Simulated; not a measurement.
# InP₃ — ¹¹³In nuclear quadrupole resonance

Cell: a COD entry whose atoms were relaxed with PBE, the cell held.

Space group R-3m:H (No. 166); a = 7.4490, c = 9.8850 Å, γ = 120.00°.

| site | Wyckoff | site symmetry | x | y | z |
| --- | --- | --- | --- | --- | --- |
| In | 6c | 3m | 0.0000 | 0.0000 | 0.2741 |
| P | 18h | .m | 0.1845 | 0.8155 | 0.6108 |

One atom of each set is listed; the run and its k-mesh use a cell of 8 atoms with edges of 5.42, 5.42, 5.42 Å.

Computed with an electronic-structure code: DFT, LDA, plane waves and PAW, scalar-relativistic, 420 eV cutoff, Γ-centred 9×9×9 k-points, Fermi–Dirac smearing 0.05 eV.

¹¹³In: I = 9/2, Q = 761.0 mb (year-2017 value). Static lattice, zero field.

Question: The simulated lines lie at 4.36, 8.71, 13.1, 17.4 MHz. What are |C_Q|, η and |V_zz| at In?

Answer: For I = 9/2 and η = 0 the lines are |C_Q|/24 times 1, 2, 3 and 4; η shifts the lowest up most. Here |C_Q| = 105 MHz, η = 0.00 and |V_zz| = 5.68 × 10²¹ V/m². The calculation gives V_zz positive; the lines don't show the sign. The site has 6 P at 2.64–2.89 Å.

An axis of threefold or higher order runs through In, so V_zz lies along it and η is zero.

The run finds no gap above 0.1 eV (a metal, or nearly one), so the gradients can move by 10 % or more with the k-mesh. Without spin–orbit coupling (the program notes it for In) the gradients can shift by some per cent, and by up to a factor of two, as the program warns.

The run behind this (8 atoms in its input) took 26 s of wall time on one thread of Intel Xeon Platinum 8488C (Sapphire Rapids), with a peak memory of 0.69 GiB. Launch command: `dft run input.yaml --threads 1 --pin off --max-ram 3072MiB --backend cpu --events-out ev --progress --plain --runs-dir out`. The host was shared with other jobs. The program was a development build.
